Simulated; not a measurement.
**Ge started on a Si site in chalcopyrite ZnSiP2, 64 atoms, charge −1**

The calculation used an electronic-structure code, DFT, PBEsol, PAW, plane waves.

Command:

```sh
dft run in.yaml --threads 8 --pin off --max-ram 118750MiB --runs-dir r --events-out ev --progress --plain --backend cuda --devices 0, --max-vram 170GiB
```

The input less its lattice and atoms (starting moments on atoms near the defect: 1 μB in all):

```yaml
crystal:
  symmetry: { detect: false }
kpoints:
  mp_grid: { grid: [1, 1, 1], shift: [0.25, 0.25, 0.25] }
hamiltonian:
  xc: pbesol
total_charge: -1
magnetization:
  spin_polarized: true
scf:
  occupations: { method: fermi_dirac, width: 0.01 }
relax:
  f_tol: 0.03
  max_steps: 80
  escape_saddle: false
  adjacent_minimum: "off"
output:
  forces: true
  eigenvalues: true
  populations: true
  charged_corrections: { epsilon: 11 }
```

Start:

```
Zn Si Ge P
1.0
    10.70463   -0.00005   -0.00001
    -0.00005   10.70463   -0.00001
    -0.00001   -0.00001   10.44518
Zn Si Ge P
16 15 1 32
Cartesian
  0.0207 10.6798 0.0172
  10.6902 5.3317 10.4415
  5.3262 10.6938 10.4327
  5.3575 5.3499 0.0055
  10.6916 2.6539 2.6378
  10.6981 8.0649 2.6342
  5.3275 2.6659 2.6263
  5.3499 8.0461 2.6285
  2.6919 0.0040 7.8254
  2.7059 5.3275 7.8337
  8.0553 0.0063 7.8582
  8.0644 5.3563 7.8246
  2.6511 2.6284 5.2471
  2.6790 8.0288 5.2575
  8.0621 2.6625 5.2405
  8.0226 8.0246 5.2045
  10.6816 10.6998 5.2228
  10.6695 5.2992 5.2084
  5.3364 0.0206 5.1859
  2.7003 10.6967 2.6293
  2.7199 5.3248 2.6346
  8.0219 10.6719 2.6254
  8.0207 5.3507 2.6257
  2.6434 2.6684 10.4249
  2.6717 8.0734 10.4313
  8.0152 2.6659 0.0055
  8.0581 8.0595 10.4267
  10.6741 2.6824 7.8597
  0.0076 8.0153 7.8383
  5.3649 2.6794 7.8417
  5.3728 8.0107 7.8451
  5.3685 5.3515 5.2310
  1.4340 1.3717 1.3072
  1.3981 6.6979 1.3210
  6.7825 1.3379 1.3084
  6.8012 6.6979 1.2950
  1.2623 1.3286 6.5055
  1.2406 6.6768 6.5287
  6.6066 1.3437 6.5148
  6.6190 6.7276 6.5509
  3.9538 4.0006 1.3235
  3.9143 9.3522 1.3209
  9.3008 4.0269 1.3033
  9.3200 9.3599 1.2962
  3.9948 1.3112 3.9502
  4.0211 6.6172 3.9026
  9.3440 1.2501 3.9273
  9.3562 6.5972 3.9401
  1.3577 4.1052 3.9266
  1.3187 9.4705 3.9520
  6.7070 4.0721 3.8977
  6.6988 9.4407 3.9329
  1.3516 3.9625 9.1453
  1.3349 9.2841 9.1400
  6.6764 3.9222 9.1470
  6.6973 9.3149 9.1495
  4.1072 3.9953 6.5784
  4.1189 9.3591 6.5709
  9.4793 4.0124 6.5124
  9.4308 9.3911 6.5210
  4.0144 1.4241 9.1936
  4.0387 6.7809 9.1385
  9.3470 1.4148 9.1182
  9.3697 6.7351 9.1886
```

Steps:

| step | energy less the first (eV) | largest force component (eV/Å) |
| --- | --- | --- |
| start | 0.000 | 0.765 |
| 1 | -0.398 | 0.357 |
| 2 | -0.476 | 0.098 |
| 3 | -0.481 | 0.007 |

A structure on the way, about -0.40 eV from the start:

```xyz
64
Lattice="10.7046 -0.0001 0.0000 -0.0001 10.7046 0.0000 0.0000 0.0000 10.4452" Properties=species:S:1:pos:R:3 pbc="T T T"
Zn    0.0082   10.6809    0.0181
Zn   10.6916    5.3415    0.0026
Zn    5.3378   10.6962   10.4324
Zn    5.3545    5.3516    0.0072
Zn   10.7021    2.6598    2.6321
Zn    0.0043    8.0408    2.6236
Zn    5.3318    2.6692    2.6130
Zn    5.3454    8.0436    2.6226
Zn    2.6849   10.6993    7.8292
Zn    2.6871    5.3321    7.8521
Zn    8.0590   10.6989    7.8622
Zn    8.0576    5.3561    7.8448
Zn    2.6472    2.6261    5.2397
Zn    2.6617    8.0393    5.2533
Zn    8.0501    2.6607    5.2453
Zn    8.0296    8.0422    5.2139
Si   10.6997   10.6948    5.2247
Si   10.6883    5.3317    5.2144
Si    5.3502    0.0106    5.2144
Si    2.6895   10.7026    2.6153
Si    2.6856    5.3424    2.6210
Si    8.0364   10.6968    2.6195
Si    8.0407    5.3518    2.6076
Si    2.6735    2.6712   10.4348
Si    2.6774    8.0502   10.4371
Si    8.0326    2.6748    0.0019
Si    8.0542    8.0401   10.4397
Si   10.6883    2.6911    7.8551
Si    0.0117    8.0233    7.8378
Si    5.3523    2.6827    7.8454
Si    5.3548    8.0335    7.8453
Ge    5.3580    5.3508    5.2215
P     1.4229    1.3531    1.3036
P     1.4127    6.6936    1.3071
P     6.7779    1.3373    1.3075
P     6.7818    6.7010    1.3084
P     1.2491    1.3264    6.5377
P     1.2530    6.6759    6.5374
P     6.6125    1.3343    6.5445
P     6.6425    6.7288    6.5684
P     3.9389    4.0143    1.3149
P     3.9288    9.3621    1.3105
P     9.3053    4.0084    1.3058
P     9.3048    9.3577    1.3130
P     4.0079    1.2788    3.9335
P     3.9783    6.6462    3.8960
P     9.3630    1.2568    3.9301
P     9.3558    6.6120    3.9310
P     1.3505    4.0931    3.9318
P     1.3328    9.4556    3.9260
P     6.7295    4.0564    3.8842
P     6.6952    9.4503    3.9169
P     1.3413    3.9442    9.1577
P     1.3380    9.2885    9.1413
P     6.6874    3.9287    9.1445
P     6.7014    9.2954    9.1502
P     4.0631    3.9839    6.5714
P     4.1000    9.3675    6.5477
P     9.4565    4.0181    6.5275
P     9.4471    9.3741    6.5374
P     4.0138    1.4100    9.1592
P     4.0268    6.7746    9.1455
P     9.3679    1.4132    9.1363
P     9.3806    6.7593    9.1604
```

End:

```xyz
64
Lattice="10.7046 -0.0001 0.0000 -0.0001 10.7046 0.0000 0.0000 0.0000 10.4452" Properties=species:S:1:pos:R:3 pbc="T T T"
Zn   10.7037   10.7009    0.0083
Zn    0.0003    5.3478   10.4435
Zn    5.3537   10.6983    0.0091
Zn    5.3529    5.3514    0.0109
Zn    0.0042    2.6749    2.6255
Zn    0.0005    8.0226    2.6286
Zn    5.3523    2.6662    2.6104
Zn    5.3560    8.0355    2.6078
Zn    2.6820   10.6908    7.8453
Zn    2.6755    5.3453    7.8653
Zn    8.0341   10.6930    7.8459
Zn    8.0414    5.3338    7.8645
Zn    2.6646    2.6718    5.2350
Zn    2.6595    8.0406    5.2381
Zn    8.0377    2.6740    5.2402
Zn    8.0286    8.0449    5.2318
Si   10.7017   10.7045    5.2235
Si   10.7038    5.3542    5.2285
Si    5.3507    0.0029    5.2267
Si    2.6856   10.7033    2.6181
Si    2.6738    5.3585    2.6066
Si    8.0391   10.7036    2.6181
Si    8.0525    5.3426    2.6061
Si    2.6930    2.6743   10.4412
Si    2.6901    8.0321   10.4397
Si    8.0459    2.6759   10.4383
Si    8.0491    8.0318   10.4420
Si   10.7021    2.6794    7.8361
Si   10.6976    8.0357    7.8362
Si    5.3404    2.6723    7.8478
Si    5.3518    8.0437    7.8462
Ge    5.3546    5.3570    5.2238
P     1.4232    1.3395    1.3136
P     1.4124    6.6947    1.3028
P     6.7790    1.3346    1.3068
P     6.7825    6.6916    1.3132
P     1.2593    1.3251    6.5401
P     1.2626    6.6826    6.5466
P     6.6129    1.3333    6.5428
P     6.6590    6.7198    6.5868
P     3.9373    4.0126    1.3090
P     3.9370    9.3686    1.3035
P     9.3052    4.0075    1.2973
P     9.2962    9.3616    1.3140
P     4.0076    1.2666    3.9247
P     3.9704    6.6630    3.8844
P     9.3631    1.2638    3.9257
P     9.3573    6.6155    3.9279
P     1.3420    4.0959    3.9251
P     1.3374    9.4485    3.9236
P     6.7335    4.0498    3.8852
P     6.6907    9.4472    3.9214
P     1.3343    3.9239    9.1498
P     1.3349    9.2833    9.1441
P     6.6848    3.9252    9.1499
P     6.6939    9.2888    9.1528
P     4.0501    3.9848    6.5784
P     4.0905    9.3670    6.5368
P     9.4441    4.0165    6.5429
P     9.4439    9.3715    6.5375
P     4.0191    1.3977    9.1506
P     4.0217    6.7677    9.1467
P     9.3724    1.4081    9.1406
P     9.3763    6.7663    9.1461
```

The calculation finished and met its thresholds.

Time: 5.1 s of wall time on one NVIDIA GB200 with 8 processor threads, on a host shared with other runs; peak host memory 2 GiB.

(1) How much energy did the relaxation gain, and which atom moved most?

The moment started at 1 μB and ended at 1.0 μB; no other spin state is shown. The one k point has no symmetry partners, which can distort the end along one axis.

Results:

(1) 0.48 eV in 3 steps, from a start with small random displacements; atom 46 (P) moved 0.07 Å, the median atom 0.03 Å (drift of the whole cell removed).
